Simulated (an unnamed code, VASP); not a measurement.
# Cross-check of Al26CuN27 (Cu_Al) between VASP and the unnamed code

One calculation is typed for both programs; each brings its own data sets. How far apart do they land? Of the first pair: The structure shown is the start of the unnamed-code relaxation below; VASP solves that cell, so the two are compared at the walk's first step.

Program: the unnamed code. Level of theory: plane waves, with VASP 6.6.1 beside it; r2SCAN. Results are calculated unless marked as measured.

### 1. The structure

The cell holds 54 atoms: 26 Al, 27 N and 1 Cu. Cell: a = 9.269 Å, b = 9.269 Å, c = 9.269 Å, α = 60.0°, β = 60.0°, γ = 60.0°. It derives from AlN (AlN (F-43m)). Nearest the centre at fractional (0.333, 0.667, 0.667): Cu54 at 0.05 Å, N35 at 1.90 Å, N41 at 1.92 Å, N43 at 1.92 Å, N44 at 1.93 Å, Al25 at 3.04 Å, Al15 at 3.04 Å, Al23 at 3.06 Å. The cell carries charge −1.

As a file:

```xyz
54
Lattice="0.0000 6.5542 6.5542 6.5542 0.0000 6.5542 6.5542 6.5542 0.0000" Properties=species:S:1:pos:R:3 pbc="T T T"
Al    6.5140    6.5297    0.0169
Al    2.2278    8.7631    6.5466
Al    4.3462    4.3644    0.0440
Al    2.1771    0.0494    2.1864
Al    4.4066    8.7650    8.7180
Al    6.5852   10.8900    8.7591
Al    4.3293    0.0255    4.3541
Al    6.5607    2.2306    4.3506
Al    8.7192   10.9386   10.8802
Al   13.0639    8.7185    8.7285
Al    2.2219    4.3685    2.1513
Al    4.4104    6.5817    2.1764
Al    8.6963    8.7325    4.3441
Al    4.3594    4.4184    4.3712
Al    6.5981    6.5438    4.3910
Al   10.9245    8.7491    6.6031
Al    6.5378    4.3259    6.5359
Al    6.5740    4.4139   10.9123
Al    8.7464    6.5308   10.8801
Al   10.9022    8.7585   10.9643
Al    2.2231    4.3748    6.5225
Al    4.3396    6.5651    6.5156
Al    6.5683    8.7124    6.5142
Al    4.3916    4.3395    8.7056
Al    6.5965    6.5432    8.7147
Al    8.7331    8.7350    8.7884
N     1.0806    1.1234    1.1297
N     3.2934    3.3231    1.1030
N     5.4751    5.4355    1.1327
N     3.2497    1.1329    3.2669
N     5.4727    3.2311    3.2934
N     7.6905    5.4856    3.2759
N     5.4310    1.1251    5.4837
N     7.6628    3.2454    5.4969
N     9.8011    5.4223    5.4573
N     1.1209    3.3117    3.2551
N     3.2355    5.4529    3.3033
N     5.4261    7.6767    3.2948
N     3.2422    3.2537    5.4889
N     5.4344    5.4726    5.5022
N     7.6402    7.6406    5.4126
N     5.4868    3.2946    7.6069
N     7.6435    5.4119    7.6456
N     9.8414    7.6532    7.6951
N     1.0521    5.4323    5.4589
N     3.2349    7.6424    5.4883
N     5.4216    9.8022    5.4559
N     3.2605    5.4288    7.6129
N     5.4188    7.6712    7.6402
N     7.6475    9.8776    7.6277
N     5.5087    5.4784    9.8259
N     7.6168    7.6147    9.8558
N     9.8495    9.8665    9.8618
Cu    8.6994    6.5268    6.5679
```

### 2. The unnamed code: relaxation, r2SCAN

The unnamed code runs on its PAW soft_1 files.

The two programs are compared at the cell with which this relaxation starts, whose forces are those of its first step.

Input file input.yaml:

```yaml
crystal:
  lattice:
    - [0.0, 6.55418986, 6.55418986]
    - [6.55418986, 0.0, 6.55418986]
    - [6.55418986, 6.55418986, 0.0]
  atoms:
    - { symbol: Al, position: [0.0, 0.0, 0.0] }
    - { symbol: "N", position: [0.08333333, 0.08333333, 0.08333333] }
    - { symbol: Al, position: [0.0, 0.0, 0.33333333] }
    - { symbol: "N", position: [0.08333333, 0.08333333, 0.41666667] }
    - { symbol: Al, position: [0.0, 0.0, 0.66666667] }
    - { symbol: "N", position: [0.08333333, 0.08333333, 0.75] }
    - { symbol: Al, position: [0.0, 0.33333333, 0.0] }
    - { symbol: "N", position: [0.08333333, 0.41666667, 0.08333333] }
    - { symbol: Al, position: [0.0, 0.33333333, 0.33333333] }
    - { symbol: "N", position: [0.08333333, 0.41666667, 0.41666667] }
    - { symbol: Al, position: [0.0, 0.33333333, 0.66666667] }
    - { symbol: "N", position: [0.08333333, 0.41666667, 0.75] }
    - { symbol: Al, position: [0.0, 0.66666667, 0.0] }
    - { symbol: "N", position: [0.08333333, 0.75, 0.08333333] }
    - { symbol: Al, position: [0.0, 0.66666667, 0.33333333] }
    - { symbol: "N", position: [0.08333333, 0.75, 0.41666667] }
    - { symbol: Al, position: [0.0, 0.66666667, 0.66666667] }
    - { symbol: "N", position: [0.08333333, 0.75, 0.75] }
    - { symbol: Al, position: [0.33333333, 0.0, 0.0] }
    - { symbol: "N", position: [0.41666667, 0.08333333, 0.08333333] }
    - { symbol: Al, position: [0.33333333, 0.0, 0.33333333] }
    - { symbol: "N", position: [0.41666667, 0.08333333, 0.41666667] }
    - { symbol: Al, position: [0.33333333, 0.0, 0.66666667] }
    - { symbol: "N", position: [0.41666667, 0.08333333, 0.75] }
    - { symbol: Al, position: [0.33333333, 0.33333333, 0.0] }
    - { symbol: "N", position: [0.41666667, 0.41666667, 0.08333333] }
    - { symbol: Al, position: [0.33333333, 0.33333333, 0.33333333] }
    - { symbol: "N", position: [0.41666667, 0.41666667, 0.41666667] }
    - { symbol: Al, position: [0.33333333, 0.33333333, 0.66666667] }
    - { symbol: "N", position: [0.41666667, 0.41666667, 0.75] }
    - { symbol: Al, position: [0.33333333, 0.66666667, 0.0] }
    - { symbol: "N", position: [0.41666667, 0.75, 0.08333333] }
    - { symbol: Al, position: [0.33333333, 0.66666667, 0.33333333] }
    - { symbol: "N", position: [0.41666667, 0.75, 0.41666667] }
    - { symbol: Cu, position: [0.33333333, 0.66666667, 0.66666667], spin: 1.0 }
    - { symbol: "N", position: [0.41666667, 0.75, 0.75] }
    - { symbol: Al, position: [0.66666667, 0.0, 0.0] }
    - { symbol: "N", position: [0.75, 0.08333333, 0.08333333] }
    - { symbol: Al, position: [0.66666667, 0.0, 0.33333333] }
    - { symbol: "N", position: [0.75, 0.08333333, 0.41666667] }
    - { symbol: Al, position: [0.66666667, 0.0, 0.66666667] }
    - { symbol: "N", position: [0.75, 0.08333333, 0.75] }
    - { symbol: Al, position: [0.66666667, 0.33333333, 0.0] }
    - { symbol: "N", position: [0.75, 0.41666667, 0.08333333] }
    - { symbol: Al, position: [0.66666667, 0.33333333, 0.33333333] }
    - { symbol: "N", position: [0.75, 0.41666667, 0.41666667] }
    - { symbol: Al, position: [0.66666667, 0.33333333, 0.66666667] }
    - { symbol: "N", position: [0.75, 0.41666667, 0.75] }
    - { symbol: Al, position: [0.66666667, 0.66666667, 0.0] }
    - { symbol: "N", position: [0.75, 0.75, 0.08333333] }
    - { symbol: Al, position: [0.66666667, 0.66666667, 0.33333333] }
    - { symbol: "N", position: [0.75, 0.75, 0.41666667] }
    - { symbol: Al, position: [0.66666667, 0.66666667, 0.66666667] }
    - { symbol: "N", position: [0.75, 0.75, 0.75] }
  host:
    repeats: [3, 3, 3]
    atoms:
      - { symbol: Al, position: [0.0, 0.0, 0.0] }
      - { symbol: "N", position: [0.25, 0.25, 0.25] }
total_charge: -1
basis:
  ecutwfc: 500
  xc_grid: 2
hamiltonian:
  xc: r2scan
  pseudopotentials: { kind: paw, paw: { folder: soft_1 } }
kpoints:
  mp_grid: { grid: [1, 1, 1], shift: [0.25, 0.25, 0.25] }
magnetization:
  spin_polarized: true
  initial_magnetization: 1
  spin_locking: { lock_magnetization: hard }
scf:
  occupations: { method: fixed }
  max_iter: 60
output:
  forces: true
  charged_corrections:
    epsilon: 4.64
    static_epsilon: 8.51
    defect_position: [0.333333, 0.666667, 0.666667]
relax:
  f_tol: 0.02
  max_steps: 80
  random_displacement: { amplitude: 0.05, seed: 8990 }
checkpoint:
  write: "../qm1_M1.relax.run"
  compress: false
  write_wavefunctions: true
  write_every: 100000
```

Launch:

```bash
dft run input.yaml --threads 4 --pin off --max-ram 7536MiB --backend cpu --events-out ev --progress --plain --runs-dir out
```

Numbers of over 12 decimals in the logs are rounded to 6 here.

The program printed:

```text
Warning: This run holds its total moment fixed (magnetization.spin_locking.lock_magnetization: hard) and mixes its density by anderson or broyden (scf.mixing.algorithm, typed or taken by auto). Slabs with a fixed moment have converged under broyden above another state at the same moment, at the default mixing steps and at smaller ones, and under scf.lower_state_search: standard, light or off a state that such a mixer [...]
Engine: dft, aarch64-unknown-linux-gnu
Pseudopotentials: kind: paw
Pseudopotential: Al, paw, valence charge 3, recommended cutoff 500 eV (meta_gga), soft_1/Al.paw
Pseudopotential: N, paw, valence charge 5, recommended cutoff 500 eV (meta_gga), soft_1/N.paw
Pseudopotential: Cu, paw, valence charge 19, recommended cutoff 500 eV (meta_gga), soft_1/Cu.paw
Functional definition: r2SCAN
  parameter k0 = 0.174
  parameter k1 = 0.065
  parameter a1 = 4.9479
  exchange = r2scan_x(k0 = k0, k1 = k1, a1 = a1)
  correlation = r2scan_c
Crystal: 54 atoms, lattice volume = 563.102 Å³
Basis set: ecut = 500 eV, 14331 PW (Γ), exchange–correlation on 144×144×144 points (8 copies of the dense FFT grid, shifted against one another)
Bands: 171, of which v1, the nominal top of the filled ones, is band 117 counted from 1 (116 counted from 0)
Symmetry: 1 space group operations
k-points: 1
Non-local potential: Al, projectors of the file, l = 0: 2, l = 1: 2, l = 2: 1
Non-local potential: N, projectors of the file, l = 0: 2, l = 1: 2, l = 2: 1
Non-local potential: Cu, projectors of the file, l = 0: 3, l = 1: 2, l = 2: 3, l = 3: 1
PAW form: soft (Blöchl's): semilocal exchange-correlation on the pseudo side does not see the compensation charge
PAW frozen core: Al, regenerated for the run's functional (the file was generated under x = pbe(κ = 0.804, μ = 0.219515), c = pbe(β = 0.066725))
PAW frozen core: N, regenerated for the run's functional (the file was generated under x = pbe(κ = 0.804, μ = 0.219515), c = pbe(β = 0.066725))
PAW frozen core: Cu, regenerated for the run's functional (the file was generated under x = pbe(κ = 0.804, μ = 0.219515), c = pbe(β = 0.066725))
PAW one-centre angular grid: Al, 302 points (default); XC on 160 Gauss nodes
PAW one-centre angular grid: N, 302 points (default); XC on 160 Gauss nodes
PAW one-centre angular grid: Cu, 590 points (default); XC on 160 Gauss nodes
Initial density: superposition of atomic densities (chi_scale 0.1, normalization cell, long waves kept (reshape's long-wave potential 0.25 eV rms))
Starting moments: Σ|m| = 1 μB on 1 of 54 sites
Initial wavefunctions: pseudopotential atomic-orbital guess
Functional: x = r2scan, c = r2scan; τ floored in thin density (d = 2e-4 eV/Å³)
SCF iter   1: F=—  HF=-31164.983288 eV  |F-HF|=—  |Δ(HF+E_count)|=         —  Δρ=6.64e-2 (↑6.53e-2 ↓6.64e-2)  dr2=1.18e2  dr2_τ=3.54e0  dr2_m=5.47e-1  M=1.000 μB ∫|m|=1.041 μB  β_m=1.20  ethr=3.10e-3  ⟨swp⟩=5.0  Hψ=1086  notcnv=0  defer=102
preconditioner: auto → Resta (q_TF=auto, 2.355 Å⁻¹)  ε∞=3.5  [insulator: Δε(μ)=0.162 eV  Ē_g=14.973 eV  n_scr=136 (ndim 8)  ℏωp=23.5 eV  f_vac=0.000  ε∞_Penn≈3.5]
spin=Collinear: Resta preconditioning applied to the charge; magnetization (m = ρ↑ − ρ↓) channel mixes plain (no charge-response kernel on spin).
SCF iter   2: F=—  HF=-31142.524203 eV  |F-HF|=—  |Δ(HF+E_count)|=    2.25e1  Δρ=3.47e-2 (↑3.47e-2 ↓3.46e-2)  dr2=3.35e1  dr2_τ=2.53e-1  dr2_m=2.61e-2  M=1.000 μB ∫|m|=1.166 μB  β_m=1.20  ethr=3.10e-3  ⟨swp⟩=3.0  Hψ=598  notcnv=0  defer=105  κ⁻¹=1.0e0(r=1)
SCF iter   3: F=—  HF=-31139.521874 eV  |F-HF|=—  |Δ(HF+E_count)|=    3.00e0  Δρ=1.80e-2 (↑1.80e-2 ↓1.80e-2)  dr2=4.53e0  dr2_τ=4.63e-2  dr2_m=5.76e-2  M=1.000 μB ∫|m|=1.188 μB  β_m=1.20  ethr=3.10e-3  ⟨swp⟩=3.0  Hψ=484  notcnv=0  defer=104  κ⁻¹=7.9e-2(r=2)
SCF iter   4: F=—  HF=-31139.996345 eV  |F-HF|=—  |Δ(HF+E_count)|=   4.74e-1  Δρ=1.27e-2 (↑1.21e-2 ↓1.27e-2)  dr2=1.70e0  dr2_τ=2.43e-2  dr2_m=1.87e-2  M=1.000 μB ∫|m|=1.187 μB  β_m=1.20  ethr=1.94e-3  ⟨swp⟩=2.0  Hψ=362  notcnv=0  defer=105  κ⁻¹=1.1e-2(r=3)
SCF iter   5: F=—  HF=-31140.230571 eV  |F-HF|=—  |Δ(HF+E_count)|=   2.34e-1  Δρ=4.20e-3 (↑4.20e-3 ↓3.87e-3)  dr2=1.70e-1  dr2_τ=2.80e-3  dr2_m=1.18e-2  M=1.000 μB ∫|m|=1.160 μB  β_m=1.20  ethr=7.30e-4  ⟨swp⟩=2.0  Hψ=368  notcnv=0  defer=104  κ⁻¹=5.0e-3(r=4)
[...]
atom  49  Al    -0.00060541     0.00036384     0.00105576
  atom  50  N     -0.00014260     0.00014591     0.00026374
  atom  51  Al     0.00054683     0.00048806     0.00082434
  atom  52  N      0.00039423     0.00012444    -0.00010695
  atom  53  Al    -0.00016865     0.00017930     0.00049654
  atom  54  N      0.00001662     0.00014265    -0.00009471
  max |Σ_I F_I| component: 6.22e-3 eV/Å
--- Charged-cell corrections in eV (Makov–Payne, q = -1.000 e, ε = 8.510) ---
  F (periodic)     = -31141.956224  (uncorrected; the corrections below are reported, never added to it)
  E_corr1          = +0.295917  (monopole, q²α_M/2εL)
  F Makov-Payne    = -31141.660307  (F + E_corr1; no measured alignment; for a localised charge, not one spread in a band: unchecked)
  no potential alignment in this run, which stands beside a crystal: run the host's input off dft write-host-input, and read the two finished runs by dft place-levels (neither reads a slab, a wire or a sheet, whose cell leaves a vacuum)
--- Band table (eV) ---
  k-point 0 ↑: bands = [... 113 lower, 6.9376, 7.6279, 8.0276, 8.1610, 11.9507, 12.0077, 12.0233, 12.1438, ... 50 higher]
  k-point 0 ↓: bands = [... 113 lower, 7.2253, 8.2562, 8.4366, 8.8490, 11.9566, 12.0259, 12.0281, 12.1613, ... 50 higher]
--- Relaxed structure (14 steps of the walk, 12 accepted, 0 SCFs on fresh bases) ---
  F+E_penalty+E_count = -31141.95622384 eV   max|allowed force component| = 2.706e-3 eV/Å
  atoms:
    - { symbol: Al, position: [0.000723458, -0.000629946, -0.000740472] }
    - { symbol: N, position: [0.083773, 0.083379, 0.083326] }
    - { symbol: Al, position: [0.000462494, -0.000789195, 0.333474] }
    - { symbol: N, position: [0.083345, 0.084282, 0.415967] }
    - { symbol: Al, position: [0.00019668, -0.0005319, 0.666759] }
    - { symbol: N, position: [0.083470, 0.084285, 0.749938] }
    - { symbol: Al, position: [0.00124307, 0.333677, -0.00133282] }
    - { symbol: N, position: [0.084723, 0.417152, 0.082267] }
    - { symbol: Al, position: [0.000910447, 0.333379, 0.331891] }
    - { symbol: N, position: [0.084007, 0.416476, 0.416321] }
    - { symbol: Al, position: [0.000774589, 0.333208, 0.666516] }
    - { symbol: N, position: [0.084355, 0.416781, 0.749375] }
    - { symbol: Al, position: [0.00132707, 0.667869, -0.00309711] }
    - { symbol: N, position: [0.083438, 0.749782, 0.083949] }
    - { symbol: Al, position: [-0.000463203, 0.666386, 0.333157] }
    - { symbol: N, position: [0.082942, 0.749740, 0.416171] }
    - { symbol: Al, position: [0.000687295, 0.667488, 0.666709] }
    - { symbol: N, position: [0.067913, 0.757776, 0.752488] }
    - { symbol: Al, position: [0.334524, -0.00101445, -0.000646746] }
    - { symbol: N, position: [0.416950, 0.082808, 0.084236] }
    - { symbol: Al, position: [0.332787, -0.00145265, 0.334590] }
    - { symbol: N, position: [0.416683, 0.082640, 0.417244] }
    - { symbol: Al, position: [0.334136, -0.00323706, 0.668624] }
    - { symbol: N, position: [0.416831, 0.083420, 0.749978] }
    - { symbol: Al, position: [0.335461, 0.333744, -0.00309618] }
    - { symbol: N, position: [0.417340, 0.415888, 0.083961] }
    - { symbol: Al, position: [0.333921, 0.332025, 0.333162] }
    - { symbol: N, position: [0.417271, 0.415434, 0.416180] }
    - { symbol: Al, position: [0.335072, 0.333130, 0.666729] }
    - { symbol: N, position: [0.425341, 0.400307, 0.752550] }
    - { symbol: Al, position: [0.334521, 0.666959, -0.00138984] }
    - { symbol: N, position: [0.416774, 0.749231, 0.084672] }
    - { symbol: Al, position: [0.332761, 0.665254, 0.333558] }
    - { symbol: N, position: [0.420175, 0.752719, 0.403025] }
    - { symbol: Cu, position: [0.334241, 0.666702, 0.664021] }
    - { symbol: N, position: [0.422389, 0.754827, 0.757254] }
    - { symbol: Al, position: [0.667028, -0.000509732, -0.000785029] }
    - { symbol: N, position: [0.750454, 0.082913, 0.083844] }
    - { symbol: Al, position: [0.666218, -0.0012816, 0.334085] }
    - { symbol: N, position: [0.750374, 0.082859, 0.416860] }
    - { symbol: Al, position: [0.666591, -0.000941837, 0.667935] }
    - { symbol: N, position: [0.751120, 0.083553, 0.749812] }
    - { symbol: Al, position: [0.666918, 0.333179, -0.00073816] }
    - { symbol: N, position: [0.750938, 0.416222, 0.083327] }
    - { symbol: Al, position: [0.666734, 0.332946, 0.333476] }
    - { symbol: N, position: [0.751798, 0.415835, 0.415973] }
    - { symbol: Al, position: [0.667004, 0.332639, 0.666784] }
    - { symbol: N, position: [0.751851, 0.415916, 0.749938] }
    - { symbol: Al, position: [0.666524, 0.666969, -0.000641159] }
    - { symbol: N, position: [0.750366, 0.749401, 0.084221] }
    - { symbol: Al, position: [0.66604291686, 0.665278, 0.334598] }
    - { symbol: N, position: [0.750146, 0.749171, 0.417240] }
    - { symbol: Al, position: [0.664319, 0.666582, 0.668626] }
    - { symbol: N, position: [0.750981, 0.749281, 0.749976] }
```

It took 4.2 min on 4 threads of Arm Neoverse V2, shared host; peak memory 1.9 GiB.

In the SCF lines HF is the Harris–Foulkes energy and dr2 the Hartree energy of the density residual, in eV; the loop may stop once dr2 is under the threshold and the program's other checks hold. Hψ counts applications of the Hamiltonian.

[end of part 1 of 2]

[Lines on the potential files, build, host, timing and source positions are cut from VASP's logs without a mark.]

[Logs are printed without paths, hosts, clocks, repeated set-up lines and the standing remarks that a program may print on its own settings, such as how far it seeks lower states.]

[Hosts, paths, dates, database ids (printed as entryN), source tags and the programs' standing remarks are cut or masked in the printed files.]

[VASP runs that did not converge can be left out without a line of their own.]
